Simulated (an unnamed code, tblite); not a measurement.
# ZnGeAs2 with GFN2-xTB from a Python script

These are simulated results from tblite 0.8.0, not measurements. The cell was built from a prototype and was relaxed with r2SCAN in plane waves (unnamed code). It may be hypothetical. All runs are without spin polarisation.

Space group P3m1 (No. 156), trigonal; a = 4.006 Å, c = 6.571 Å in the conventional setting, 22.83 Å³ an atom. Zn has 4 As at 2.39–2.56 Å; Ge has 4 As at 2.39–2.53 Å; As has 3 Ge at 2.53 Å and 1 Zn at 2.56 Å; As has 3 Zn at 2.39 Å and 1 Ge at 2.39 Å.

tblite solves periodic systems at the zone centre alone, so the script builds a cluster of 3×3×2 conventional cells (72 atoms), which folds in a coarse mesh of k points.

Input script:

```python
import json
from ase import Atoms
from ase.build import make_supercell
from ase.units import Bohr, GPa, Hartree
from tblite.interface import Calculator

atoms = Atoms(['Zn', 'Ge', 'As', 'As'],
              cell=[[4.00616578, 0.0, 0.0], [-2.00308289, 3.46944134, 0.0], [0.0, 0.0, 6.57083226]],
              scaled_positions=[[0.333333333, 0.666666667, -0.023683399], [0.666666667, 0.333333333, 0.522310532], [0.333333333, 0.666666667, 0.365228978], [0.666666667, 0.333333333, 0.886143889]],
              pbc=True)
cluster = make_supercell(atoms, [[3, 0, 0], [0, 3, 0], [0, 0, 2]])
calc = Calculator('GFN2-xTB', cluster.numbers, cluster.positions / Bohr, lattice=cluster.cell[:] / Bohr, periodic=cluster.pbc)
calc.set('temperature', 0.02 / Hartree)
calc.set('max-iter', 150)
res = calc.singlepoint()
levels = res.get('orbital-energies') * Hartree
nv = round(res.get('orbital-occupations').sum() / 2)
cells = len(cluster) // len(atoms)
out = {'energy_per_cell': res.get('energy') * Hartree / cells, 'homo': levels[nv - 1], 'lumo': levels[nv],
       'stress': (-res.get('virial') * Hartree / cluster.get_volume() / GPa).tolist(), 'charges': res.get('charges')[:len(atoms)].tolist(), 'electrons': 2 * nv / cells}
json.dump(out, open('results.json', 'w'))
for key, value in out.items():
    print(key, value)
```

Command: `python run.py`.

What it printed:

```
------------------------------------------------------------
  cycle        total energy    energy error   density error
------------------------------------------------------------
      1     -122.7435949879  -1.2310057E+02   4.0969389E-01
      2     -123.5619642763  -8.1836929E-01   7.7805672E-01
      3     -131.0734847275  -7.5115205E+00   2.4547968E-01
      4     -129.5677926988   1.5056920E+00   4.1095986E-01
      5     -130.8518534664  -1.2840608E+00   2.7685043E-01
      6     -130.6164378707   2.3541560E-01   2.9780377E-01
      7     -130.8009299580  -1.8449209E-01   2.8786319E-01
      8     -131.3394138657  -5.3848391E-01   1.4299996E-01
      9     -131.0056832625   3.3373060E-01   1.9446088E-01
     10     -131.4044689731  -3.9878571E-01   1.8712034E-02
     11     -131.4379827431  -3.3513770E-02   7.7354803E-03
     12     -131.4385964068  -6.1366372E-04   6.5762363E-03
     13     -131.4391176493  -5.2124242E-04   3.8375810E-03
     14     -131.4391681712  -5.0521973E-05   1.3019803E-03
     15     -131.4391653129   2.8583813E-06   1.2869526E-03
     16     -131.4391905846  -2.5271771E-05   9.2345823E-04
     17     -131.4392088429  -1.8258295E-05   3.1405646E-04
     18     -131.4392097575  -9.1461064E-07   1.8367707E-04
     19     -131.4392098731  -1.1558089E-07   2.6094009E-04
     20     -131.4392105202  -6.4710403E-07   1.9225997E-04
     21     -131.4392103702   1.5002391E-07   2.0903797E-04
     22     -131.4392107080  -3.3779781E-07   1.4260006E-04
     23     -131.4392110562  -3.4822241E-07   8.3077164E-05
     24     -131.4392111881  -1.3188580E-07   1.5807607E-05
------------------------------------------------------------

energy_per_cell -198.70239524321235
homo -8.80107722779335
lumo -8.552285524389468
stress [[3.4733718331640886, -3.0700000928306295e-05, 1.2117012825366752e-06], [-3.0700000928137064e-05, 3.4733363599656912, -6.923648258818003e-07], [1.2117012825958233e-06, -6.923648257637935e-07, 2.698223993858103]]
charges [0.009017033778986772, 0.15286454640242045, -0.015801650889283647, -0.14606366539487364]
electrons 16.0
```

The cycle table is in hartree for the whole cluster, and the lines after it are in eV (the energy for one cell). The printed stress is in GPa and positive in compression, and the pressure is its mean diagonal.

GFN2-xTB gives a gap of 0.25 eV. On the same cell, plane-wave PBE (unnamed code, 12×12×4 k points and the special points) gives no gap (an overlap of 0.46 eV at the points read) and r2SCAN no gap (an overlap of 0.38 eV at the points read); on shared hosts these took about 18 and 50 core-seconds on the 4-atom cell. xTB was fitted to molecules, so gaps, charges and pressures of solids can be far off, and the gap also depends on the size of the cluster.

The same script was run on cells scaled at fixed shape and fractional coordinates:

```json
{"volume (Å³/atom)": "20.09", "energy (meV/atom)": "126.3", "pressure (GPa, positive in compression)": "12.55", "gap (eV)": "0.77"}
{"volume (Å³/atom)": "21.46", "energy (meV/atom)": "43.5", "pressure (GPa, positive in compression)": "7.10", "gap (eV)": "0.62"}
{"volume (Å³/atom)": "22.83", "energy (meV/atom)": "0.0", "pressure (GPa, positive in compression)": "3.21", "gap (eV)": "0.25"}
{"volume (Å³/atom)": "24.20", "energy (meV/atom)": "-17.2", "pressure (GPa, positive in compression)": "0.99", "gap (eV)": "0.01"}
{"volume (Å³/atom)": "25.57", "energy (meV/atom)": "-18.5", "pressure (GPa, positive in compression)": "-0.81", "gap (eV)": "0.00"}
```

A Birch-Murnaghan fit puts the minimum at 24.98 Å³/atom, 9.4 % above the given cell, with a bulk modulus of 26.3 GPa at fixed shape.

xTB was fitted mostly to molecules, and a small cluster samples few k points, so gaps, pressures and kinks along a curve can be far from a solid's.

Spin-orbit coupling is left out.
